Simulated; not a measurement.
**How far is PAW off for CsBr?**

```
Cs Br
1.0
     0.00000    3.69216    3.69216
     3.69216    0.00000    3.69216
     3.69216    3.69216    0.00000
Cs Br
1 1
Direct
  0.00000 0.00000 0.00000
  0.50000 0.50000 0.50000
```

Atoms are numbered in the order listed.

The structure comes from a relaxation in the same program, started in the rocksalt type, and has space group Fm-3m. Whether it is a known phase or the ground state wasn't checked.

No spin–orbit coupling, which matters for the heavy atoms here.

Levels of theory: DFT, PBE, PAW with the program's default frozen-core files, scalar-relativistic; DFT, PBE, all-electron PAW with datasets made for the crystal, scalar-relativistic; DFT, PBE, all-electron LAPW, scalar-relativistic.

For PAW: a Γ-centred 10×10×10 k mesh, Fermi–Dirac smearing of 0.03 eV, cutoff 420 eV, no spin polarisation. The crystal-made all-electron datasets (AE datasets) take a cutoff of 180 eV at this cell. LAPW targets a basis error of 1 meV/atom. The runs share mesh, smearing and spin set-up. Plane-wave (PAW) pressures include the program's estimate of the Pulay term.

Stress and pressure are positive in compression.

Levels count from the top of the valence band.

```
                      quantity     PAW  AE datasets    LAPW
                pressure (GPa)    0.03         0.03    0.03
                 band gap (eV)   4.277        4.278   4.277
highest filled level at W (eV)  -0.103       -0.103  -0.103
  lowest empty level at W (eV)   6.362        6.363   6.362
highest filled level at X (eV)  -0.034       -0.034  -0.034
  lowest empty level at X (eV)   5.115        5.116   5.116
highest filled level at Γ (eV)   0.000        0.000   0.000
  lowest empty level at Γ (eV)   4.277        4.278   4.277
```

Timing: 3 timed runs behind this (inputs of 2 atoms) took 13 to 17 s of wall time each, on one thread (processor not recorded). The program was a development build.
